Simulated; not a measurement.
**Mo2Se2S: competing structures**

Method: DFT PBE, scalar-relativistic, plane waves, PAW. All cells share a 420 eV cutoff and Γ-centred k meshes spaced at most about 0.3 Å⁻¹ (about 0.25 or finer for metals, 2π included). No spin polarisation.

The zero of energy is the elements' standard structures at the same level; no fitted shifts are applied.

Temperature and zero-point effects are left out. Larger cells and other orderings weren't all tried, so the list isn't exhaustive. For metals, differences of a few meV/atom aren't resolved. No dispersion correction is applied, so the spacing and binding between layers, chains or molecules are poorly described (P-6m2), and this can change margins and order among such cells. The reference forms of S and Se are held partly by dispersion forces, which this level lacks.

Invented guesses were relaxed alike, and ends that match in structure were merged. ΔE counts from the first row. Coordination counts S or Se atoms around Mo (for each partner element, those within 1.25 times its shortest distance or 1.15 times the sum of covalent radii, where it is the nearest in units of that sum or under 1.3). The ends were matched against large subsets of the Crystallography Open Database and the Materials Project, so a missing match doesn't prove that a structure is unreported.

| # | reached from | type and space group | atoms | Å³/atom | coordination | ΔE (meV/atom) | gap on mesh (eV) | in databases |
| --- | --- | --- | --- | --- | --- | --- | --- | --- |
| 1 | a relaxed cell, shaken at random and relaxed again | P1 (No. 1) | 20 | 18.6 | Mo 6 | 0 | 0.00 | no match |
| 2 | a cell proposed by chemical analogy | P2_1/m (No. 11) | 10 | 18.4 | Mo 6 | 9 | 0.00 | no match |
| 3 | a cell proposed by chemical analogy | P2_1/m (No. 11) | 10 | 18.6 | Mo 6 | 15 | 0.00 | no match |
| 4 | a cell proposed by chemical analogy | P-6m2 (No. 187) | 5 | 20.3 | Mo 6 | 105 | 0.00 | no match |

The lowest: Space group P1 (No. 1), triclinic, a = 6.466 Å, b = 6.619 Å, c = 8.991 Å, α = 90.1°, β = 105.2°, γ = 90.3°. Around Mo on its first site lie 4 Se at 2.46–2.63 Å, 1 S at 2.53 Å, 1 Se at 2.79 Å and 3 Mo at 2.92–3.04 Å; Mo on its second site has 5 Se at 2.47–2.77 Å, 1 S at 2.63 Å, 3 Mo at 2.81–3.04 Å and 1 Mo at 3.25 Å; Mo on its third site is surrounded by 4 Se at 2.47–2.64 Å, 1 S at 2.50 Å, 1 Se at 2.79 Å and 3 Mo at 2.81–3.00 Å; Se on its first site has 3 Mo at 2.47–2.49 Å; S on its first site has 3 Mo at 2.34–2.37 Å and 1 Mo at 2.53 Å; 15 more sites not described. Its energy over the elements is −0.57 eV/atom. Whether it is stable depends on the other phases of the system, which aren't compared here. An observed structure of this formula, if there is one, may be missing.

```cif
data_structure
_symmetry_space_group_name_H-M 'P 1'
_symmetry_Int_Tables_number 1
_cell_length_a 6.4655
_cell_length_b 6.6195
_cell_length_c 8.9909
_cell_angle_alpha 90.126
_cell_angle_beta 105.228
_cell_angle_gamma 90.290
_cell_volume 371.27
loop_
_atom_site_label
_atom_site_type_symbol
_atom_site_fract_x
_atom_site_fract_y
_atom_site_fract_z
_atom_site_occupancy
Mo1 Mo 0.89057 0.35481 0.37453 1
Mo2 Mo 0.87891 0.89633 0.36581 1
Mo3 Mo 0.11584 0.10052 0.63091 1
Mo4 Mo 0.10984 0.64725 0.62751 1
Mo5 Mo 0.68032 0.35289 0.98872 1
Mo6 Mo 0.67692 0.89519 0.99476 1
Mo7 Mo 0.31905 0.14839 0.00679 1
Mo8 Mo 0.32825 0.60367 0.01027 1
Se1 Se 0.72297 0.12221 0.52781 1
Se2 Se 0.72390 0.62743 0.50417 1
Se3 Se 0.27708 0.37515 0.49872 1
Se4 Se 0.27159 0.87437 0.46940 1
Se5 Se 0.98310 0.13227 0.15768 1
Se6 Se 0.96374 0.62310 0.15536 1
Se7 Se 0.02320 0.37759 0.83899 1
Se8 Se 0.03185 0.87176 0.84789 1
S1 S 0.51648 0.37029 0.19551 1
S2 S 0.48866 0.88093 0.18283 1
S3 S 0.48701 0.11885 0.80433 1
S4 S 0.51073 0.62700 0.81799 1
```

The second: Space group P2_1/m (No. 11), monoclinic, a = 6.447 Å, b = 3.293 Å, c = 8.978 Å, β = 105.0°. Around Mo on its first site lie 3 Se at 2.46–2.50 Å, 1 S at 2.58 Å, 2 Se at 2.72 Å and 2 Mo at 2.85 Å; Mo on its second site is surrounded by 3 S at 2.35–2.39 Å, 2 Se at 2.69 Å, 2 Mo at 2.85 Å and 1 Se at 2.89 Å; around Se on its first site lie 3 Mo at 2.46–2.50 Å; S has 3 Mo at 2.35–2.39 Å and 1 Mo at 2.58 Å; 1 more site not described. Counting S or Se atoms around Mo, the first and the second both have Mo 6. The first is the arrangement of the second in a distorted form. Cells relaxed within their symmetry can be saddle points.

```
Mo Se S
1.0
     6.44705    0.00000    0.00000
     0.00000    3.29322    0.00000
    -2.31707    0.00000    8.67417
Mo Se S
4 4 2
Direct
  0.11212 0.75000 0.62479
  0.88788 0.25000 0.37521
  0.32495 0.75000 0.01190
  0.67505 0.25000 0.98810
  0.27966 0.25000 0.48140
  0.72034 0.75000 0.51860
  0.02519 0.25000 0.84242
  0.97481 0.75000 0.15758
  0.49222 0.75000 0.80861
  0.50778 0.25000 0.19139
```

Some types were kept out of the candidates beforehand, so the set may lack a known form.
